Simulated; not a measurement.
# CaVO$_{3}$: reading a single point

```
V O Ca
1.0
     3.92755    0.00000    0.00000
     0.00000    3.92755    0.00000
     0.00000    0.00000    3.92755
V O Ca
1 3 1
Cartesian
  0.0000 0.0000 0.0000
  1.9638 0.0000 0.0000
  0.0000 1.9638 0.0000
  0.0000 0.0000 1.9638
  1.9638 1.9638 1.9638
```

Single point with PBE, collinear spin. Cutoff 420 eV, PAW datasets, 6×6×6 Γ-centred k mesh, fermi-dirac filling (width 0.1 eV).

The state carries no moments; the state need not be the lowest.

**Electronic structure.** It is a metal, with about 2 states/eV a cell as the mean within 0.25 eV of the Fermi level, mostly V d (83 %) and O p (15 %).
**Charges.** Bader charges in e: Ca +1.63, V +2.06, O -1.23. In the mean V gives up most and O takes most.
**Contacts.** V–O at 1.96 Å: least valence density 0.66 e/Å³ and ELF 0.18 there. Ca–O at 2.78 Å: least valence density 0.10 e/Å³ and ELF 0.05 there. These are pseudo-fields; inside the PAW spheres they differ from the all-electron ones.
**Stress.** The pressure is -15.1 GPa (compression positive), so with the atoms held at these fractions the cell would first shrink.

Origin: a known structure type with other elements, at an estimated volume, so it need not be a known compound. Caveats: correlation that this level lacks may open a gap in such a compound; an odd electron count with no moments left, so an order that this cell can't hold may lie lower; atoms or cell far from equilibrium.

The run behind this (5 atoms in its input) took 33 s (wall time) on one thread (processor not recorded). The program was a development build.
